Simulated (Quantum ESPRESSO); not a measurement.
# KF (Carobbiite): phonons by linear response, part 2 of 5

How does KF (Carobbiite) vibrate, and is this structure a minimum?

Quantum ESPRESSO 7.5; DFT PBE, scalar-relativistic, plane waves, PseudoDojo norm-conserving pseudopotentials.

So far. Step 2 (A first look): A gap of 6.2 eV opens on this mesh, so the crystal is taken as an insulator; the start stands at 1.3 GPa. Step 4 (Ground state): The cell stands at -0.004 GPa, close enough for phonons.

## (5) Phonons on a q mesh

Linear response treats each wavevector in the unit cell, with no supercell; the 4×4×4 mesh fixes the range of the force constants to be had.

File ph.in:

```
phonons
&inputph
   prefix = 'x'
   outdir = './tmp'
   fildyn = 'x.dyn'
   tr2_ph = 1.0d-18
   epsil = .true.
   ldisp = .true.
   nq1 = 4
   nq2 = 4
   nq3 = 4
/
```

Command:

```bash
OMP_NUM_THREADS=1 mpirun -n 4 ph.x -nk 4 -in ph.in > ph.out
```

Numbers of over 12 decimals in the logs are rounded to 6 here.

The program printed:

```text
[banners, grids, parts of the stress and lines that vanish by symmetry left out]
[banner, memory and clock lines left out]
Program PHONON v.7.5

[...]
Exchange-correlation= PBE
                           (   1   4   3   4   0   0   0)
[...]
(   8 q-points):
[...]
kinetic-energy cut-off    =      92.0000  Ry
     charge density cut-off    =     368.0000  Ry
     convergence threshold     =      1.0E-18
[...]
Exchange-correlation= PBE
                           (   1   4   3   4   0   0   0)
[...]
q = (   0.0000000   0.0000000   0.0000000 )
     49 Sym.Ops. (with q -> -q+G )
     G cutoff =  488.2192  (  31951 G-vectors)     FFT grid: ( 45, 45, 45)
     number of k points=    29
[...]
Mode symmetry, O_h (m-3m)  point group:
[...]
Dielectric constant
[...]
End of electric fields calculation
          Dielectric constant in cartesian axis
          (       1.954830027       0.000000000      -0.000000000 )
          (       0.000000000       1.954830027       0.000000000 )
          (      -0.000000000      -0.000000000       1.954830027 )
          Effective charges (d Force / dE) in cartesian axis without acoustic sum rule applied (asr)
           atom    1  K     Mean Z*:        1.13352
      Ex  (        1.13352        0.00000       -0.00000 )
      Ey  (        0.00000        1.13352       -0.00000 )
      Ez  (       -0.00000       -0.00000        1.13352 )
           atom    2  F     Mean Z*:       -1.13358
      Ex  (       -1.13358       -0.00000        0.00000 )
      Ey  (       -0.00000       -1.13358       -0.00000 )
      Ez  (        0.00000       -0.00000       -1.13358 )
          Effective charges Sum: Mean:       -0.00006
[...]
Effective charges (d Force / dE) in cartesian axis with asr applied:
           atom    1  K     Mean Z*:        1.13355
[...]
atom    2  F     Mean Z*:       -1.13355
[...]
Representation #   1 modes #   1   2   3
[...]
End of self-consistent calculation
     Convergence has been achieved
     Representation #   2 modes #   4   5   6
[...]
End of self-consistent calculation
     Convergence has been achieved
[...]
Dielectric constant in cartesian axis
          (       1.954830027       0.000000000      -0.000000000 )
          (       0.000000000       1.954830027       0.000000000 )
          (      -0.000000000      -0.000000000       1.954830027 )
          Effective charges (d Force / dE) in cartesian axis without acoustic sum rule applied (asr)
           atom    1  K     Mean Z*:        1.13352
      Ex  (        1.13352        0.00000       -0.00000 )
      Ey  (        0.00000        1.13352       -0.00000 )
      Ez  (       -0.00000       -0.00000        1.13352 )
           atom    2  F     Mean Z*:       -1.13358
      Ex  (       -1.13358       -0.00000        0.00000 )
      Ey  (       -0.00000       -1.13358       -0.00000 )
      Ez  (        0.00000       -0.00000       -1.13358 )
          Effective charges Sum: Mean:       -0.00006
[...]
Effective charges (d Force / dE) in cartesian axis with asr applied:
           atom    1  K     Mean Z*:        1.13355
[...]
atom    2  F     Mean Z*:       -1.13355
[...]
Effective charges (d P / du) in cartesian axis
[...]
q = (    0.000000000   0.000000000   0.000000000 )
[...]
freq (    1) =       0.046280 [THz] =       1.543741 [cm-1]
     freq (    2) =       0.046280 [THz] =       1.543741 [cm-1]
     freq (    3) =       0.046280 [THz] =       1.543741 [cm-1]
     freq (    4) =       4.942767 [THz] =     164.872972 [cm-1]
     freq (    5) =       4.942767 [THz] =     164.872972 [cm-1]
     freq (    6) =       4.942767 [THz] =     164.872972 [cm-1]
[...]
Mode symmetry, O_h (m-3m)  point group:
     freq (   1-   3) =          1.5  [cm-1]   --> T_1u G_15  G_4- I
     freq (   4-   6) =        164.9  [cm-1]   --> T_1u G_15  G_4- I
[...]
Mode symmetry, C_3v (3m)   point group:
[...]
Representation #   1 mode #   1
[...]
End of self-consistent calculation
     Convergence has been achieved
     Representation #   2 mode #   2
[...]
End of self-consistent calculation
     Convergence has been achieved
     Representation #   3 modes #   3   4
[...]
Convergence has been achieved
     Representation #   4 modes #   5   6
[...]
Convergence has been achieved
[...]
q = (   -0.176776695   0.176776695  -0.176776695 )
[...]
freq (    1) =       2.094922 [THz] =      69.879063 [cm-1]
     freq (    2) =       2.094922 [THz] =      69.879063 [cm-1]
     freq (    3) =       3.417269 [THz] =     113.987840 [cm-1]
     freq (    4) =       4.839977 [THz] =     161.444243 [cm-1]
     freq (    5) =       4.839977 [THz] =     161.444243 [cm-1]
     freq (    6) =       8.492983 [THz] =     283.295416 [cm-1]
[...]
Mode symmetry, C_3v (3m)   point group:
     freq (   1-   2) =         69.9  [cm-1]   --> E    L_3
     freq (   3-   3) =        114.0  [cm-1]   --> A_1  L_1
     freq (   4-   5) =        161.4  [cm-1]   --> E    L_3
     freq (   6-   6) =        283.3  [cm-1]   --> A_1  L_1
[...]
Mode symmetry, D_3d (-3m)  point group:
[...]
Representation #   1 mode #   1
[...]
Convergence has been achieved
     Representation #   2 modes #   2   3
[...]
Convergence has been achieved
     Representation #   3 mode #   4
[...]
Convergence has been achieved
     Representation #   4 modes #   5   6
[...]
Convergence has been achieved
[...]
q = (    0.353553391  -0.353553391   0.353553391 )
[...]
freq (    1) =       3.102193 [THz] =     103.478029 [cm-1]
     freq (    2) =       3.102193 [THz] =     103.478029 [cm-1]
[...]
Mode symmetry, D_3d (-3m)  point group:
     freq (   1-   2) =        103.5  [cm-1]   --> E_u  L_3'
     freq (   3-   4) =        154.8  [cm-1]   --> E_g  L_3
     freq (   5-   5) =        187.1  [cm-1]   --> A_2u L_2'
     freq (   6-   6) =        246.5  [cm-1]   --> A_1g L_1
[...]
Mode symmetry, C_4v (4mm)  point group:
[...]
Convergence has been achieved
[...]
Convergence has been achieved
[...]
Convergence has been achieved
[...]
Convergence has been achieved
[...]
q = (    0.000000000   0.353553391   0.000000000 )
[...]
Mode symmetry, C_4v (4mm)  point group:
     freq (   1-   2) =         65.1  [cm-1]   --> E    G_5 D_5
     freq (   3-   3) =        129.5  [cm-1]   --> A_1  G_1 D_1
     freq (   4-   5) =        169.0  [cm-1]   --> E    G_5 D_5
     freq (   6-   6) =        252.6  [cm-1]   --> A_1  G_1 D_1
[...]
Mode symmetry, C_s (m)     point group:
[...]
q = (    0.530330086  -0.176776695   0.530330086 )
[...]
Mode symmetry, C_s (m)     point group:
     freq (   1-   1) =         96.4  [cm-1]   --> A''
     freq (   2-   2) =        122.7  [cm-1]   --> A'
     freq (   3-   3) =        155.4  [cm-1]   --> A'
     freq (   4-   4) =        164.5  [cm-1]   --> A''
     freq (   5-   5) =        172.8  [cm-1]   --> A'
     freq (   6-   6) =        218.9  [cm-1]   --> A'
[...]
Mode symmetry, C_2v (mm2)  point group:
[...]
q = (    0.353553391   0.000000000   0.353553391 )
[...]
Mode symmetry, C_2v (mm2)  point group:
     freq (   1-   1) =        102.8  [cm-1]   --> B_1  D_3  S_3
     freq (   2-   2) =        107.1  [cm-1]   --> B_2  D_4  S_4
     freq (   3-   3) =        152.4  [cm-1]   --> A_1  D_1  S_1
     freq (   4-   4) =        154.7  [cm-1]   --> B_1  D_3  S_3
     freq (   5-   5) =        175.0  [cm-1]   --> B_2  D_4  S_4
     freq (   6-   6) =        240.3  [cm-1]   --> A_1  D_1  S_1
[...]
Mode symmetry, D_4h(4/mmm) point group:
[...]
Convergence has been achieved
[...]
Convergence has been achieved
[...]
Convergence has been achieved
[...]
Convergence has been achieved
[...]
q = (    0.000000000  -0.707106781   0.000000000 )
[...]
freq (    5) =       5.171964 [THz] =     172.518158 [cm-1]
     freq (    6) =       5.778979 [THz] =     192.765993 [cm-1]
[...]
Mode symmetry, D_4h(4/mmm) point group:
     freq (   1-   2) =         91.0  [cm-1]   --> E_u  X_5' M_5'
     freq (   3-   3) =        163.0  [cm-1]   --> A_2u X_4' M_4'
     freq (   4-   5) =        172.5  [cm-1]   --> E_u  X_5' M_5'
     freq (   6-   6) =        192.8  [cm-1]   --> A_2u X_4' M_4'
[...]
Mode symmetry, D_2d (-42m) point group:
[...]
Representation #   1 mode #   1
[...]
Convergence has been achieved
     Representation #   2 mode #   2
[...]
Convergence has been achieved
     Representation #   3 modes #   3   4
[...]
End of self-consistent calculation
     Convergence has been achieved
     Representation #   4 modes #   5   6
[...]
End of self-consistent calculation
     Convergence has been achieved
[...]
q = (   -0.353553391  -0.707106781   0.000000000 )
[...]
freq (    1) =       3.811198 [THz] =     127.127896 [cm-1]
     freq (    2) =       4.058528 [THz] =     135.377925 [cm-1]
     freq (    3) =       4.058528 [THz] =     135.377925 [cm-1]
     freq (    4) =       5.410049 [THz] =     180.459801 [cm-1]
     freq (    5) =       5.422781 [THz] =     180.884501 [cm-1]
     freq (    6) =       5.422781 [THz] =     180.884501 [cm-1]
[...]
Mode symmetry, D_2d (-42m) point group:
     freq (   1-   1) =        127.1  [cm-1]   --> B_2  X_3  W_2
     freq (   2-   3) =        135.4  [cm-1]   --> E    X_5  W_3
     freq (   4-   4) =        180.5  [cm-1]   --> A_1  X_1  W_1
     freq (   5-   6) =        180.9  [cm-1]   --> E    X_5  W_3
```

The job ended after 41 min (4 MPI ranks of Arm Neoverse V2, shared host; 2.7 h of CPU time).

Read from the output:

```
miss of the charge sum rule                                        : 6.00e-5 e
largest acoustic frequency at the zone centre before the sum rule  : 1.54 cm⁻¹
highest optical zone-centre mode (no LO-TO term)                   : 164.9 cm⁻¹
lowest optical zone-centre mode                                    : 164.9 cm⁻¹
mean high-frequency dielectric constant                            : 1.955
largest Born charge in size (third of the trace)                   : 1.134 e
lowest mode on the q mesh (acoustic ones at the zone centre apart) : 65.08 cm⁻¹
```

Frequencies (cm⁻¹) at each irreducible wavevector; negative means imaginary. Frequencies by wavevector:

```csv
q (fractions),star,mode 1,mode 2,mode 3,mode 4,mode 5,mode 6
0 0 0,1,1.54,1.54,1.54,164.9,164.9,164.9
0 0 0.25,8,69.88,69.88,114,161.4,161.4,283.3
0 0 -0.5,4,103.5,103.5,154.8,154.8,187.1,246.5
0 0.25 0.25,6,65.08,65.08,129.5,169,169,252.6
0 0.25 -0.5,24,96.37,122.7,155.4,164.5,172.8,218.9
0 0.25 -0.25,12,102.8,107.1,152.4,154.7,175,240.3
0 -0.5 -0.5,3,91.01,91.01,163,172.5,172.5,192.8
0.25 -0.5 -0.25,6,127.1,135.4,135.4,180.5,180.9,180.9
```

Born charge (rows field, columns displacement), before the sum rule (e), principal values of the symmetric part by kind of site:

```csv
atom,atoms with these values,low,middle,high,mean
K1,1,1.13,1.13,1.13,1.13
F2,1,-1.13,-1.13,-1.13,-1.13
```

In full for K1:

```
1.13 0.00 0.00
0.00 1.13 0.00
0.00 0.00 1.13
```

High-frequency dielectric tensor:

```
1.95 0.00 0.00
0.00 1.95 0.00
0.00 0.00 1.95
```

The acoustic modes at Γ come out as far as 1.5 cm⁻¹ from zero, where they should vanish, a small numerical error; the Born charges miss their sum rule by 6.0e-5 e, which is good.

## (6) Force constants in real space

The dynamical matrices of the mesh are Fourier-transformed to force constants in real space, after the long-range dipole part is taken out.

File q2r.in:

```
&input
   fildyn = 'x.dyn'
   zasr = 'simple'
   flfrc = 'x.fc'
/
```

Command:

```bash
q2r.x < q2r.in > q2r.out
```

The program printed:

```text
[banners, grids, parts of the stress and lines that vanish by symmetry left out]
[banner, memory and clock lines left out]
Program Q2R v.7.5

  reading grid info from file x.dyn0

  reading force constants from file x.dyn1
 macroscopic fields = T
   1.95483   0.00000  -0.00000
   0.00000   1.95483  -0.00000
[...]
na=            1
[...]
na=            2
[...]
-0.00000  -1.13358  -0.00000
   0.00000  -0.00000  -1.13358
  alpha Ewald:    1.326683
  nqs=            1
 q=   0.00000000  0.00000000  0.00000000
  reading force constants from file x.dyn2
  alpha Ewald:    1.326683
  nqs=            8
 q=  -0.17677670  0.17677670 -0.17677670
[...]
reading force constants from file x.dyn7
  alpha Ewald:    1.326683
  nqs=            3
[...]
reading force constants from file x.dyn8
  alpha Ewald:    1.326683
  nqs=            6
[...]
q=  -0.70710678 -0.35355339  0.00000000
 q=  -0.00000000 -0.35355339 -0.70710678

      q-space grid ok, #points =   64

      fft-check warning: sum of imaginary terms = 1.811591E-09
```

Elapsed: 0.5 s, on 1 thread.

## (7) Dispersion

From the force constants any wavevector is cheap; points of the mesh come back as solved, but for the sum rule and, in polar crystals, the LO-TO term at Γ; the rest is interpolation.

File matdyn.in:

```
&input
   asr = 'simple'
   flfrc = 'x.fc'
   flfrq = 'x.freq'
   flvec = 'x.modes'
   q_in_band_form = .true.
   q_in_cryst_coord = .true.
/
8
  0.0000000   0.0000000   0.0000000  12  ! GAMMA
  0.0000000   0.5000000   0.5000000  12  ! X
  0.0000000   0.6250000   0.3750000   1  ! U
 -0.3750000   0.3750000   0.0000000  12  ! K
  0.0000000   0.0000000   0.0000000  12  ! GAMMA
  0.0000000   0.5000000   0.0000000  12  ! L
 -0.2500000   0.5000000   0.2500000  12  ! W
  0.0000000   0.5000000   0.5000000   1  ! X
```

Command:

```bash
matdyn.x -in matdyn.in > matdyn.out
```

The program printed:

```text
[banner, memory and clock lines left out]
Program MATDYN v.7.5

 mass for atomic type   1 not given; uses mass from file x.fc
 mass for atomic type   2 not given; uses mass from file x.fc
```

Elapsed: 0.51 s, on 1 thread.

Numbers from this step:

* lowest frequency on the path: 0 cm⁻¹

Matdyn.x, sum rule simple. The phonon branches at the labelled points (cm⁻¹):

```csv
point,branch 1,branch 2,branch 3,branch 4,branch 5,branch 6
Γ,0,0,0,165,165,301
halfway,65,65,130,169,169,252
X,91,91,163,172,172,193
halfway,94,107,160,170,179,191
U,101,138,149,165,185,193
jump to K,101,138,149,165,185,193
halfway,80,87,129,155,172,266
Γ,0,0,0,165,165,301
halfway,70,70,114,161,161,283
L,104,104,155,155,187,246
halfway,108,121,161,164,173,222
W,127,135,135,180,181,181
halfway,106,110,156,175,177,189
X,91,91,163,172,172,193
```

The phonon branches as a text plot (rows in cm⁻¹):

```
    295 |****                      ********
    283 |    *                   **        ***
    270 |     *                 *             *
    257 |      *               *               **
    245 |                     *                  ****
    232 |       *            *                       *
    220 |        *                                    *
    207 |         *       ***                          *
    195 |          *******                              **    ***
    182 |              *******                   ****  ********
    170 |*****************    ************      *    *****    ***
    157 |        *** ****************     **************     ****
    144 |       *         **   *              *         ** **
    132 |      *         *  *   *            *         *****
    119 |               *    *              *        ** **  **
    107 |     *        *  *****  *               *******     **
     94 |    *     *******     *  *        *   **              **
     82 |        **             **        *  **
     69 |   *  **                ***        *
     57 |     *                   *      * *
     44 |  * *                     **   * *
     31 |   *                       *   **
     19 | **                         **
      6 |*                             *
         Γ           X  U|K            Γ         L        W     X
```

All branches are real along the path.

## (8) Density of states

Sums over the zone need many more wavevectors than were solved, so the interpolation is sampled on a dense mesh.

File matdyn.in:

```
&input
   asr = 'simple'
   flfrc = 'x.fc'
   dos = .true.
   fldos = 'x.dos'
   nk1 = 14
   nk2 = 14
   nk3 = 14
   deltaE = 0.3
/
```

Command:

```bash
matdyn.x -in matdyn.in > matdyn.out
```

The program printed:

```text
[banner, memory and clock lines left out]
Program MATDYN v.7.5

 mass for atomic type   1 not given; uses mass from file x.fc
 mass for atomic type   2 not given; uses mass from file x.fc
```

Wall time 5.7 s (1 thread).

This step gave:

| Property | Result |
| --- | --- |
| share of modes beyond 3i cm⁻¹ on the dense interpolated mesh | 0 |
| zero-point energy per atom | 28.24 meV |
| heat capacity at 300 K | 23.77 J/(mol atoms K) |
| vibrational entropy at 300 K | 34.95 J/(mol atoms K) |

The phonon density of states has structure finer than the step of the table below, so its rows give means over 10 cm⁻¹, whole bins alone (the curve runs from 0 to 301 cm⁻¹). Peaks (cm⁻¹: height): total 104.4: 0.0689, 156.6: 0.106, 169.2: 0.112, 192.6: 0.0149; F 156.6: 0.0733, 169.2: 0.0798, 192.6: 0.0145; K 104.4: 0.062, 153.0: 0.0429, 163.8: 0.0332.

Tetrahedra. Table of phonon density of states by wavenumber; means over each step; values in 1/cm⁻¹/cell:

```csv
wavenumber (cm⁻¹),total,F,K
10,6.1e-5,2.0e-5,4.1e-5
20,3.5e-4,1.1e-4,2.4e-4
30,0.00126,4.0e-4,8.6e-4
40,0.00268,8.2e-4,0.00186
50,0.00456,0.00135,0.00321
60,0.00732,0.00207,0.00525
70,0.0112,0.00297,0.00821
80,0.0173,0.00419,0.0131
90,0.0297,0.00629,0.0234
100,0.0516,0.00723,0.0444
110,0.0441,0.00471,0.0394
120,0.0253,0.00313,0.0222
130,0.0196,0.00287,0.0167
140,0.0110,0.00240,0.00858
150,0.0428,0.0145,0.0283
160,0.0942,0.0644,0.0298
170,0.101,0.0699,0.0306
180,0.0360,0.0250,0.0109
190,0.00791,0.00752,3.9e-4
200,0.0120,0.0116,4.7e-4
210,0.0117,0.0111,6.1e-4
220,0.0118,0.0109,8.8e-4
230,0.0119,0.0107,0.00120
240,0.0121,0.0106,0.00154
250,0.0101,0.00837,0.00176
260,0.00762,0.00588,0.00174
270,0.00612,0.00451,0.00161
280,0.00476,0.00339,0.00137
290,0.00326,0.00226,0.00100
```

Harmonic thermodynamic functions per atom, summed over the density of states scaled to three modes an atom; melting is ignored. Thermodynamic functions:

```csv
T (K),F_vib (meV/atom),S (J/mol-atom/K),C_V (J/mol-atom/K)
0,28.24,0,0
50,27.82,3.084,7.481
100,24.04,11.62,16.93
200,4.28,25.55,22.43
300,-27.35,34.95,23.77
400,-67.31,41.86,24.27
500,-113.6,47.31,24.51
600,-165,51.79,24.64
700,-220.7,55.59,24.72
800,-280.1,58.9,24.77
900,-342.7,61.82,24.81
1000,-408.1,64.43,24.83
```

At 300 K the heat capacity has reached 95 % of the Dulong-Petit value.

## (9) Zone-centre analysis

A rigid shift of the crystal must cost nothing, but grids and finite bases break this; the acoustic sum rule is imposed before the matrix is diagonalised again. With Born charges the intensities follow, and the static dielectric tensor.

File dynmat.in:

```
&input
   fildyn = 'x.dyn1'
   asr = 'simple'
   fileig = 'dynmat.eig'
   lperm = .true.
/
```

Command:

```bash
dynmat.x -in dynmat.in > dynmat.out
```

The program printed:

```text
[banner, memory and clock lines left out]
Program DYNMAT v.7.5

     Reading Dynamical Matrix from file x.dyn1
     ...Force constants read
     ...epsilon and Z* read
     A direction for q was not specified:TO-LO splitting will be absent

     Polarizability (A^3 units)
     multiply by 0.758566 for Clausius-Mossotti correction
         3.017830    0.000000   -0.000000
         0.000000    3.017830   -0.000000
        -0.000000    0.000000    3.017830

     IR activities are in (D/A)^2/amu units

# mode   [cm-1]    [THz]      IR
    1     -0.00   -0.0000    0.0000
    2      0.00    0.0000    0.0000
    3      0.00    0.0000    0.0000
    4    164.86    4.9423    2.3186
    5    164.86    4.9423    2.3186
    6    164.86    4.9423    2.3186

Electronic dielectric permittivity tensor (relative, adimensional)
         1.954830    0.000000   -0.000000
         0.000000    1.954830   -0.000000
        -0.000000    0.000000    1.954830

 ... with zone-center polar mode contributions
         6.536051    0.000000    0.000000
         0.000000    6.536051   -0.000000
         0.000000   -0.000000    6.536051
```

Elapsed: 0.45 s, on 1 thread.

Numbers from this step:

- mean static dielectric constant: 6.536

Unit eigenvectors of the mass-weighted matrix after the sum rule; no LO-TO term. The modes at Γ (shares of kinetic energy by element, %):

```csv
mode,frequency (cm⁻¹),symmetry,K %,F %
1,0.0,acoustic,67,33
2,0.0,acoustic,67,33
3,0.0,acoustic,67,33
4,164.9,T1u,33,67
5,164.9,T1u,33,67
6,164.9,T1u,33,67
```

Displacements in mode 6 (164.9 cm⁻¹), the largest set to 1:
```
K1   0.01 -0.49  0.47
F2  -0.03  1.00 -0.98
```

Degenerate modes summed, no LO-TO term. Lines of the infrared spectrum (strongest = 100):

```csv
position (cm⁻¹),lines merged,label,"IR intensity, relative"
165,3,T1u,100
```

Static dielectric tensor (ions relaxed, fixed cell):

```
6.54 0.00 0.00
0.00 6.54 0.00
0.00 0.00 6.54
```

The rule moves no optical mode by more than 0.1 cm⁻¹.

(Continued in part 3 of 5.)

[Host names and launcher messages were left out of these logs when they were recorded.]

[Logs are printed without paths, hosts, clocks, repeated set-up lines and the standing remarks that a program may print on its own settings, such as how far it seeks lower states.]

[Hosts, paths, dates, database ids (printed as entryN), source tags and the programs' standing remarks are cut or masked in the printed files.]
